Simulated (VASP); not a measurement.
## Input and output of a VASP r²SCAN single-point calculation on BaO (strained rocksalt)

INCAR

```
LCHARG = .TRUE.
EDIFF = 1E-7
SIGMA = 0.01
ISMEAR = 0
METAGGA = R2SCAN
ALGO = Normal
NELM = 120
ISIF = 2
PREC = Accurate
LWAVE = .FALSE.
LASPH = .TRUE.
LREAL = .FALSE.
NSW = 0
IBRION = -1
LELF = .TRUE.
NBANDS = 15
ENCUT = 520
```

KPOINTS

```
KPOINTS created by Atomic Simulation Environment
0
Gamma
8 8 8
0 0 0
```

KPOINTS_OPT

```
special points
7
Reciprocal
0.0000000000 0.0000000000 0.0000000000 1
0.5000000000 0.0000000000 0.5000000000 1
0.6250000000 0.2500000000 0.6250000000 1
0.3750000000 0.3750000000 0.7500000000 1
0.5000000000 0.5000000000 0.5000000000 1
0.5000000000 0.2500000000 0.7500000000 1
0.0000000000 0.5000000000 0.5000000000 1
```

POSCAR

```
Ba O
 1.0000000000000000
    -0.0345539921000000    2.7651081162000000    2.7651081162000000
     2.7651081162000000   -0.0345539921000000    2.7651081162000000
     2.7651081162000000    2.7651081162000000   -0.0345539921000000
 Ba  O
   1   1
Cartesian
  0.0000000000000000  0.0000000000000000  0.0000000000000000
  2.7478311201499994  2.7478311201499994  2.7478311201499994
```

VASP ran with the recommended PBE PAW datasets (16 valence electrons in the cell).

Command

```
mpirun -np 1 vasp_std
```

OSZICAR

```
N       E                     dE             d eps       ncg     rms          rms(c)
DAV:   1     0.505802547508E+02    0.50580E+02   -0.81174E+03  1950   0.102E+03
DAV:   2    -0.412796237851E+02   -0.91860E+02   -0.81482E+02  2774   0.204E+02
DAV:   3    -0.452692365005E+02   -0.39896E+01   -0.39628E+01  2485   0.429E+01
DAV:   4    -0.453167905342E+02   -0.47554E-01   -0.47540E-01  2364   0.480E+00
DAV:   5    -0.453176362924E+02   -0.84576E-03   -0.84575E-03  2399   0.557E-01    0.888E+00
DAV:   6    -0.376853474665E+02    0.76323E+01   -0.54545E+00  2216   0.191E+01    0.408E+00
DAV:   7    -0.378240726937E+02   -0.13873E+00   -0.20217E-01  2237   0.393E+00    0.226E+00
DAV:   8    -0.378252840782E+02   -0.12114E-02   -0.12433E-01  1992   0.348E+00    0.440E-01
DAV:   9    -0.378244744049E+02    0.80967E-03   -0.14911E-02  2643   0.900E-01    0.202E-01
DAV:  10    -0.378258857378E+02   -0.14113E-02   -0.63804E-03  2041   0.729E-01    0.251E-01
DAV:  11    -0.378244869658E+02    0.13988E-02   -0.30993E-03  2153   0.421E-01    0.140E-02
DAV:  12    -0.378244865614E+02    0.40437E-06   -0.15145E-04  2113   0.109E-01    0.353E-02
DAV:  13    -0.378244645986E+02    0.21963E-04   -0.29945E-05  2440   0.465E-02    0.414E-03
DAV:  14    -0.378244651943E+02   -0.59562E-06   -0.34494E-06  2099   0.149E-02    0.633E-03
DAV:  15    -0.378244651677E+02    0.26580E-07   -0.13981E-07  1956   0.307E-03
   1 F= -.37824465E+02 E0= -.37824465E+02  d E =-.871776E-43
       N       E                     dE             ncg
DAV:   1     0.194348688573E+04   -0.35859E+04      210
DAV:   2     0.136564533559E+04   -0.57784E+03      294
DAV:   3     0.134344234350E+04   -0.22203E+02      275
DAV:   4     0.134318149702E+04   -0.26085E+00      252
DAV:   5     0.134317359432E+04   -0.79027E-02      253
DAV:   6     0.134317352743E+04   -0.66896E-04      245
DAV:   7     0.134317352615E+04   -0.12739E-05      288
DAV:   8     0.134317352613E+04   -0.24468E-07      184
```

From OUTCAR

```
k-points           NKPTS =     65   k-points in BZ     NKDIM =     65   number of bands    NBANDS=     15

   NELECT =      16.0000    total number of electrons

   dimension x,y,z NGX =    30 NGY =   30 NGZ =   30
   dimension x,y,z NGXF=    60 NGYF=   60 NGZF=   60

  energy-cutoff  :      520.00
  volume of cell :       43.08
      direct lattice vectors                 reciprocal lattice vectors
    -0.034553992  2.765108116  2.765108116    -0.177470077  0.179715884  0.179715884
     2.765108116 -0.034553992  2.765108116     0.179715884 -0.177470077  0.179715884
     2.765108116  2.765108116 -0.034553992     0.179715884  0.179715884 -0.177470077

 k-points in reciprocal lattice and weights: KPOINTS created by Atomic Simulation Env
   0.00000000  0.00000000  0.00000000       0.002
   0.12500000  0.00000000  0.00000000       0.012
   0.25000000  0.00000000  0.00000000       0.012
   0.37500000  0.00000000  0.00000000       0.012
   0.50000000  0.00000000  0.00000000       0.006
   0.12500000  0.12500000  0.00000000       0.012
   0.25000000  0.12500000  0.00000000       0.023
   0.37500000  0.12500000 -0.00000000       0.023
   ...

 E-fermi :   1.6491

 k-point     1 :       0.0000    0.0000    0.0000
  band No.  band energies     occupation
      1     -25.1231      2.00000
      2     -14.3860      2.00000
      3      -9.2378      2.00000
      4      -9.2378      2.00000
      5      -9.2151      2.00000
      6       1.2162      2.00000
      7       1.2162      2.00000
      8       1.2327      2.00000
      9       5.6167      0.00000
     10       6.6072      0.00000
     11       6.6072      0.00000
     12       6.8399      0.00000
     13       9.0956      0.00000
     14       9.0956      0.00000
     15      11.9229      0.00000

 k-point     2 :       0.1250    0.0000    0.0000
  band No.  band energies     occupation
      1     -25.0880      2.00000
      2     -14.4822      2.00000
      3      -9.2744      2.00000
      4      -9.2519      2.00000
      5      -9.2363      2.00000
      6       0.9079      2.00000
      7       1.0220      2.00000
      8       1.0474      2.00000
      9       6.2054      0.00000
     10       6.5390      0.00000
     11       6.8887      0.00000
     12       7.1087      0.00000
     13       9.4883      0.00000
     14       9.4914      0.00000
     15      12.8746      0.00000

 k-point     3 :       0.2500    0.0000    0.0000
  band No.  band energies     occupation
      1     -25.0010      2.00000
      2     -14.7154      2.00000
      3      -9.3661      2.00000
      4      -9.2852      2.00000
      5      -9.2770      2.00000
      6       0.3109      2.00000
      7       0.6039      2.00000
      8       0.6518      2.00000
      9       6.3971      0.00000
     10       7.6497      0.00000
     11       7.7985      0.00000
     12       7.9083      0.00000
     13      10.4779      0.00000
     14      10.4788      0.00000
     15      14.9415      0.00000

 k-point     4 :       0.3750    0.0000    0.0000
  band No.  band energies     occupation
      1     -24.9111      2.00000
      2     -14.9504      2.00000
      3      -9.4512      2.00000
      4      -9.3175      2.00000
      5      -9.3151      2.00000
      6      -0.1753      2.00000
      7       0.2386      2.00000
      8       0.3057      2.00000
      9       6.6543      0.00000
     10       8.5714      0.00000
     11       8.8275      0.00000
     12       9.4327      0.00000
     13      11.7123      0.00000
     14      11.7409      0.00000
     15      15.9571      0.00000

 k-point     5 :       0.5000    0.0000    0.0000
  band No.  band energies     occupation
      1     -24.8730      2.00000
      2     -15.0485      2.00000
      3      -9.4843      2.00000
      4      -9.3306      2.00000
      5      -9.3306      2.00000
      6      -0.3569      2.00000
      7       0.0991      2.00000
      8       0.1735      2.00000
      9       6.8409      0.00000
     10       9.0185      0.00000
     11       9.2796      0.00000
     12      10.1581      0.00000
     13      12.5821      0.00000
     14      12.6318      0.00000
     15      15.6134      0.00000

 k-point     6 :       0.1250    0.1250    0.0000
  band No.  band energies     occupation
      1     -25.0757      2.00000
      2     -14.4973      2.00000
      3      -9.3258      2.00000
      4      -9.3070      2.00000
      5      -9.2068      2.00000
      6       0.5761      2.00000
      7       1.1929      2.00000
      8       1.2037      2.00000
      9       6.0034      0.00000
     10       6.2981      0.00000
     11       7.2481      0.00000
     12       7.3946      0.00000
     13       9.3128      0.00000
     14       9.8776      0.00000
     15      13.1776      0.00000

 k-point     7 :       0.2500    0.1250    0.0000
  band No.  band energies     occupation
      1     -25.0062      2.00000
      2     -14.6487      2.00000
      3      -9.4221      2.00000
      4      -9.3802      2.00000
      5      -9.2848      2.00000
      6       0.2216      2.00000
      7       0.9410      2.00000
      8       1.0272      2.00000
      9       5.7363      0.00000
     10       7.1631      0.00000
     11       7.9939      0.00000
     12       8.1997      0.00000
     13       9.9229      0.00000
     14      10.6774      0.00000
     15      14.8667      0.00000

 k-point     8 :       0.3750    0.1250   -0.0000
  band No.  band energies     occupation
      1     -24.9178      2.00000
      2     -14.8511      2.00000
      3      -9.5198      2.00000
      4      -9.4221      2.00000
      5      -9.4092      2.00000
      6       0.0470      2.00000
      7       0.4800      2.00000
      8       0.6608      2.00000
      9       6.0530      0.00000
     10       8.0175      0.00000
     11       9.0297      0.00000
     12       9.3010      0.00000
     13      11.1955      0.00000
     14      11.5954      0.00000
     15      16.1738      0.00000

 k-point     9 :       0.5000    0.1250    0.0000
  band No.  band energies     occupation
      1     -24.8629      2.00000
      2     -14.9827      2.00000
      3      -9.6256      2.00000
      4      -9.4574      2.00000
      5      -9.4000      2.00000
      6      -0.0699      2.00000
      7       0.2964      2.00000
      8       0.3524      2.00000
      9       6.6731      0.00000
     10       8.2393      0.00000
     11       9.4399      0.00000
     12      10.3291      0.00000
     13      12.3918      0.00000
     14      12.6645      0.00000
     15      15.2800      0.00000

 k-point    10 :      -0.3750    0.1250    0.0000
  band No.  band energies     occupation
      1     -24.8761      2.00000
      2     -14.9626      2.00000
      3      -9.6654      2.00000
      4      -9.4107      2.00000
      5      -9.3375      2.00000
      6      -0.1413      2.00000
      7       0.2144      2.00000
      8       0.5686      2.00000
      9       6.7843      0.00000
     10       8.2069      0.00000
     11       8.9599      0.00000
     12      10.0001      0.00000
     13      12.0708      0.00000
     14      12.7501      0.00000
     15      15.0529      0.00000

 k-point    11 :      -0.2500    0.1250   -0.0000
  band No.  band energies     occupation
      1     -24.9491      2.00000
      2     -14.8061      2.00000
      3      -9.5837      2.00000
      4      -9.3311      2.00000
      5      -9.2641      2.00000
      6       0.0447      2.00000
      7       0.3403      2.00000
      8       0.9433      2.00000
      9       6.3836      0.00000
     10       7.8083      0.00000
     11       7.9979      0.00000
     12       8.9054      0.00000
     13      11.1930      0.00000
     14      11.2101      0.00000
     15      15.9348      0.00000

 k-point    12 :      -0.1250    0.1250    0.0000
  band No.  band energies     occupation
      1     -25.0364      2.00000
      2     -14.6085      2.00000
      3      -9.4150      2.00000
      4      -9.2693      2.00000
      5      -9.2228      2.00000
      6       0.4549      2.00000
      7       0.6692      2.00000
      8       1.1599      2.00000
      9       6.2559      0.00000
     10       6.8732      0.00000
     11       7.2531      0.00000
     12       7.8919      0.00000
     13       9.9123      0.00000
     14      10.2531      0.00000
     15      14.1444      0.00000

 k-point    13 :       0.2500    0.2500    0.0000
  band No.  band energies     occupation
      1     -24.9618      2.00000
      2     -14.6495      2.00000
      3      -9.5319      2.00000
      4      -9.5303      2.00000
      5      -9.4831      2.00000
      6       0.2416      2.00000
      7       1.2205      2.00000
      8       1.2286      2.00000
      9       4.9331      0.00000
     10       7.3171      0.00000
     11       8.8651      0.00000
     12       8.9732      0.00000
     13       9.9076      0.00000
     14      10.9855      0.00000
     15      15.9809      0.00000

 ...

  Total        0.2000031      0.2000031      0.2000031      0.1139322      0.1139322      0.1139322
  in kB        7.4390236      7.4390236      7.4390236      4.2376571      4.2376571      4.2376571
  external PRESSURE =       7.4390236 kB  Pullay stress =       0.0000000 kB

 POSITION                                       TOTAL-FORCE (eV/Angst)
 -----------------------------------------------------------------------------------
      0.00000      0.00000      0.00000        -0.000000      0.000000     -0.000000
      2.74783      2.74783      2.74783         0.000000     -0.000000      0.000000
 -----------------------------------------------------------------------------------
    total drift:                                0.000000      0.000000      0.000000

  FREE ENERGIE OF THE ION-ELECTRON SYSTEM (eV)
  ---------------------------------------------------
  free  energy   TOTEN  =       -37.8244651677 eV

  energy  without entropy=      -37.8244651677  energy(sigma->0) =      -37.82446517
```

- gap between bands v and c: 2.35 eV
- least direct gap: 2.35 eV
- pressure: 0.7 GPa

Band v is the last that the valence electrons fill when counted band by band, and c is the next.

The run took about 2.2 min on one core of a shared host (Intel Xeon Platinum 8488C) and held 0.21 GiB at most.
